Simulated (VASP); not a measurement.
Input of a VASP 6.6.1 run:

File INCAR:

```
ALGO     = Fast           # electronic algorithm
EDIFF    = 1E-7           # SCF threshold, eV
ENCUT    = 520            # plane-wave cutoff, eV
GGA      = PE             # functional
ISIF     = 2              # what is computed and relaxed
ISMEAR   = 0              # smearing method
LASPH    = True           # aspherical terms in the spheres
LCHARG   = False          # write CHGCAR
LREAL    = False          # projectors in reciprocal space
LWAVE    = False          # write WAVECAR
NBANDS   = 14             # bands
NELM     = 100            # most SCF steps
PREC     = Accurate       # precision mode
SIGMA    = 0.05           # smearing width, eV
```

File KPOINTS:

```
k-points
0
Gamma
  8 8 8
```

File POSCAR:

```
ThH2
1.0
   -2.0500008082      2.0500008082      2.5150009914
    2.0500008082     -2.0500008082      2.5150009914
    2.0500008082      2.0500008082     -2.5150009914
Th H
1 2
Direct
    0.0000000000      0.0000000000      0.0000000000
    0.7500000000      0.2500000000      0.5000000000
    0.2500000000      0.7500000000      0.5000000000
```

Potentials or basis: VASP PAW PBE potentials, release 64 (Th, H).

Launch:

```console
$ cat potpaw_PBE.64/Th/POTCAR potpaw_PBE.64/H/POTCAR > POTCAR
$ mpirun -np 1 vasp_std > vasp.out
```

Problem. Predict the pressure.

Solution. -3.3 GPa.

Problem. Predict the band gap on the k mesh.

Solution. None (metal or under the smearing width).

Caveat: spin-orbit coupling is left out, which moves the levels of the heavy elements.

Time and hardware: the PBE single point behind this (3 atoms in its input) took 2 min (wall time) on one MPI rank of Intel Xeon Platinum 8375C (Ice Lake). The host was shared with other jobs.
